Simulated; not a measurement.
**Equation of state of germanium, simple cubic**

Level of theory: DFT, PBE, plane waves (420 eV) with PAW, scalar-relativistic.

The cell is scaled uniformly from the relaxed one, with fractional coordinates and shape fixed. Energies are extrapolated to zero smearing, pressures are those at the given smearing. Magnetic state: spin not included.

| V (Å³/atom) | E − E₀ (meV/atom) | P (GPa) |
| --- | --- | --- |
| 17.587 | 74.5 | 11.48 |
| 18.387 | 29.8 | 6.69 |
| 19.186 | 6.5 | 2.90 |
| 19.985 | 0.0 | -0.12 |
| 20.785 | 7.0 | -2.52 |
| 21.584 | 24.8 | -4.43 |
| 22.384 | 51.1 | -5.96 |

(1) Fit a third-order Birch-Murnaghan equation.

Answers

(1) V₀ = 19.94 Å³/atom, B₀ = 68 GPa, B₀′ = 4.7.

Cost: 7 timed runs behind this (PBE equation of state) needed 1.9 to 3.2 s of wall time each (median 2.7 s), on one thread of Intel Xeon Platinum 8259CL (Skylake/Cascade Lake). Shared hosts; development build.
